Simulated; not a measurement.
The elements of this relaxed trial crystal are hidden behind letters.

```
lattice vectors (Å)
   4.9643   -2.7493    0.0000
   4.9643    2.7493    0.0000
  -0.1390    0.0000    6.3149
fractional positions
X 0.4427 0.5573 0.0000
Z 0.0048 0.4587 0.3267
Z 0.5413 0.9952 0.6733
Q 0.3886 0.8803 0.8971
Q 0.7004 0.4254 0.2137
Q 0.9096 0.6817 0.5897
Q 0.3183 0.0904 0.4103
Q 0.1197 0.6114 0.1029
Q 0.5746 0.2996 0.7863
```

Level of theory: DFT PBE, scalar-relativistic, plane waves, PAW. Cutoff 420 eV, Γ-centred 6×6×4 mesh (9-atom cell), Gaussian smearing of 0.02 eV, no spin polarisation.

| Item | Value |
| --- | --- |
| Space group | C2 (No. 5) |
| Conventional cell | a = 9.929 Å, b = 5.499 Å, c = 6.316 Å, β = 91.3° |
| Volume per atom | 19.15 Å³ |
| Density | 3.67 g/cm³ |
| Energy over the elements | −1.865 eV/atom |
| Gap on the 6×6×4 mesh of the 9-atom cell | 2.80 eV |

Energies are uncorrected and count from the elements' standard states at the same level.

Question: X is a d-block element of period 4, Z is a p-block element of period 5 and Q is a p-block element of period 2. Which elements are they?

Answer: X = Ti, Z = Sn, Q = O, so the formula is TiSn2O6. Density times volume gives a mean mass of 3.67 × 19.15/1.6605 = 42.3 u per atom, and this set has 42.4 u. Ti is surrounded by 4 O at 1.82 Å; Sn has 4 O at 1.96–1.97 Å; O on its first site has 1 Ti at 1.82 Å and 1 Sn at 1.96 Å; 2 more sites not described. Other sets within the hints have nearly the same mass, so mass alone doesn't settle it; this one was computed.

Kohn–Sham gaps at this level usually fall short of measured ones. Symmetry constrained the relaxation, so the result can be a saddle point.

Wall time of the runs with 9 atoms in the input, where recorded: PBE single point, 26 s; PBE cell relaxation (2 runs), 37 s to 5.1 min each. They ran on 4 threads of Arm Neoverse V2. Launch command: `dft run input.yaml --threads 4 --pin off --max-ram 8192MiB --backend cpu --events-out ev --progress --plain --runs-dir out`. This isn't a like-for-like benchmark. The hosts were shared, and the program was a development build.
